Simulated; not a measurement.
Ti₂Cl polymorphs, one row open

These are results of an electronic-structure code, DFT PBE, scalar-relativistic, plane waves, PAW, not measurements. Settings: cutoff 420 eV, Γ-centred meshes spaced at most about 0.3 Å⁻¹, and about 0.25 Å⁻¹ or finer for metals (2π included), Gaussian smearing. No spin polarisation.

Temperature and zero-point effects are left out. Rows are sorted by volume; energies count from the lowest form computed. Coordination counts Cl atoms around Ti (those within 1.25 times the shortest such distance or 1.15 times the sum of covalent radii, 1.27 where that leaves under three; a plus sign parts nearer from farther groups; the shortest distance is added where it exceeds 1.18 times the sum of covalent radii; a slash parts the counts of unlike sites). The table shows 6 of 10 forms computed.

```csv
row,form,source,atoms,coordination,V (Å³/atom),gap on mesh (eV),ΔE (meV/atom)
1,P6_3/mmc,invented,6,Ti 3,16.7,0,234
2,P4/mmm,invented,3,Ti 4,16.7,0,?
3,"anti-rutile type, P4_2/mnm",invented,6,Ti 3,17.1,0,622
4,"anti-cadmium iodide type, P-3m1",invented,3,Ti 3,17.4,0,317
5,C2/m,invented,3,Ti 2+1,17.7,0,297
6,R-3m,invented,6,Ti 3/3+3 from 4.2 Å,20.0,0,0
```

The cell of row 2:

```cif
data_structure
_symmetry_space_group_name_H-M 'P4/mmm'
_symmetry_Int_Tables_number 123
_cell_length_a 2.9995
_cell_length_b 2.9995
_cell_length_c 5.5762
_cell_angle_alpha 90.000
_cell_angle_beta 90.000
_cell_angle_gamma 90.000
_cell_volume 50.17
loop_
_atom_site_label
_atom_site_type_symbol
_atom_site_symmetry_multiplicity
_atom_site_Wyckoff_symbol
_atom_site_fract_x
_atom_site_fract_y
_atom_site_fract_z
_atom_site_occupancy
Ti1 Ti 2 h 0.50000 0.50000 0.27512 1
Cl1 Cl 1 a 0.00000 0.00000 0.00000 1
```

Task: Estimate the missing energy, and say where the row ranks.

Result: 0.86 eV/atom, which puts it above row 3, the highest in the table. Counting Cl atoms around Ti, row 2 has Ti 4 and the lowest form (row 6) has Ti 3/3+3 from 4.2 Å.

An observed structure of this formula, if there is one, may be missing.

In C2/m, P-3m1, P4/mmm an odd number of electrons in the primitive cell allows no gap without spin; a larger cell or a magnetic state could open one. Cells relaxed within their symmetry can be saddle points. Some types were kept out of the candidates beforehand, so the set may lack a known form.
